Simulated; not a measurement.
**Property card for PdPt2S6**

Method: DFT PBE, scalar-relativistic, plane waves, PAW.

Settings: cutoff 420 eV, Γ-centred mesh 6×6×6 on the computed 9-atom cell, Gaussian smearing of 0.02 eV; no spin polarisation.

The structure is relaxed at this level of theory with its symmetry kept, and needn't be the ground state of this composition.

Space group R-3 (No. 148), trigonal, a = 6.183 Å, c = 19.355 Å. Pd has 6 S at 2.40 Å; Pt is surrounded by 6 S at 2.40 Å; S has 2 Pt at 2.40 Å and 1 Pd at 2.40 Å.

```json
{"Volume per atom": "160.2 bohr³", "Formation energy from the elements' standard states (uncorrected)": "-0.310 eV/atom", "Kohn–Sham band gap": "1.24 eV", "Orbital (Löwdin) character of the top 1 eV of the valence band": "S 3p 75 %, Pt 5d 18 %", "Orbital (Löwdin) character of the lowest 1 eV of the conduction band": "S 3p 63 %, Pt 5d 17 %, Pd 4d 14 %", "Bader charge by site (e)": "Pd (1 in the cell) 0.52, Pt (2 in the cell) 0.48, S (6 in the cell) -0.25"}
```

Spin-orbit coupling is left out, which matters for the bands of heavy elements. The cell holds layers, chains or molecules and no dispersion correction was added, so their binding is poorly described.

The cell was found from a structure generator's guess, not taken from experiment. Kohn–Sham gaps at this level usually fall short of measured ones. Löwdin shares on free-atom orbitals overweight diffuse shells in the empty bands.

Wall time of the runs with 9 atoms in the input, where recorded: PBE cell relaxation, 66 s; PBE single point, 4.1 min. They ran on one thread of Intel Xeon Platinum 8259CL (Skylake/Cascade Lake). Launch command: `dft run input.yaml --threads 1 --pin off --max-ram 2560MiB --backend cpu --events-out ev --progress --plain --runs-dir out`. The times give a sense of scale, and aren't a controlled comparison. The hosts were shared, and the program was a development build.
